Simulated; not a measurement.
Computed with DFT PBE, scalar-relativistic, plane waves, PAW. All cells share a 420 eV cutoff and Γ-centred k meshes spaced at most about 0.3 Å⁻¹ (about 0.25 or finer for metals, 2π included). Collinear spin in cells that started with moments and kept them past the coarse steps, no spin elsewhere.

Temperature and zero-point effects are left out.

Compare these two cells of Fe3Co, each relaxed at this level.

A. (site moments Fe 1.3, -1.0 (×2); Co -1.4 μB)

```cif
data_structure
_symmetry_space_group_name_H-M 'P-6m2'
_symmetry_Int_Tables_number 187
_cell_length_a 2.4714
_cell_length_b 2.4714
_cell_length_c 7.9683
_cell_angle_alpha 90.000
_cell_angle_beta 90.000
_cell_angle_gamma 120.000
_cell_volume 42.15
loop_
_atom_site_label
_atom_site_type_symbol
_atom_site_symmetry_multiplicity
_atom_site_Wyckoff_symbol
_atom_site_fract_x
_atom_site_fract_y
_atom_site_fract_z
_atom_site_occupancy
Fe1 Fe 1 a 0.00000 0.00000 0.00000 1
Fe2 Fe 2 h 0.33333 0.66667 0.24634 1
Co1 Co 1 b 0.00000 0.00000 0.50000 1
```

B. (site moments Fe 2.6, 2.5 (×2); Co 1.7 μB)

```cif
data_structure
_symmetry_space_group_name_H-M 'P-6m2'
_symmetry_Int_Tables_number 187
_cell_length_a 2.5120
_cell_length_b 2.5120
_cell_length_c 8.5589
_cell_angle_alpha 90.000
_cell_angle_beta 90.000
_cell_angle_gamma 120.000
_cell_volume 46.77
loop_
_atom_site_label
_atom_site_type_symbol
_atom_site_symmetry_multiplicity
_atom_site_Wyckoff_symbol
_atom_site_fract_x
_atom_site_fract_y
_atom_site_fract_z
_atom_site_occupancy
Fe1 Fe 1 b 0.00000 0.00000 0.50000 1
Fe2 Fe 2 h 0.33333 0.66667 0.24517 1
Co1 Co 1 a 0.00000 0.00000 0.00000 1
```

Question: Which magnetic state is lower, and by how much?

Answer: A is lower, by 67 meV/atom. The two are one arrangement of atoms in two magnetic states, so this is the energy between those states, with the strain that each brings. A has Fe and Co ordered on hcp sites, space group P-6m2 (No. 187), 10.5 Å³/atom and no gap on its mesh; B has Fe and Co ordered on hcp sites, space group P-6m2 (No. 187), 11.7 Å³/atom and no gap. The denser one is the lower, and pressure would at first widen the difference. Even the lower one lies +0.09 eV/atom against the reference forms of the elements (uncorrected), so neither is stable at this level. In A, Fe on a site of symmetry -6m2 has 12 Fe at 2.43–2.47 Å; Fe on a site of symmetry 3m is surrounded by 9 Fe at 2.43–2.47 Å and 3 Co at 2.47 Å; Co has 6 Co at 2.47 Å and 6 Fe at 2.47 Å. In B, around Fe on a site of symmetry -6m2 lie 12 Fe at 2.51–2.62 Å; Fe on a site of symmetry 3m is surrounded by 9 Fe at 2.51–2.62 Å and 3 Co at 2.55 Å; Co has 6 Co at 2.51 Å and 6 Fe at 2.55 Å. Both come from invented guesses.

The magnetic state reached may not be the lowest. Cells relaxed within their symmetry can be saddle points.

Of two of the runs behind this (PBE cell relaxation; inputs of 4 atoms), the shorter took 8.1 min of wall time and the longer 8.2 min, on 4 threads of Intel Xeon at 2.5 GHz (Skylake/Cascade Lake). Launch command: `dft run input.yaml --threads 4 --pin off --max-ram 8192MiB --backend cpu --events-out ev --progress --plain --runs-dir out`. The hosts were shared with other jobs. The program was a development build.
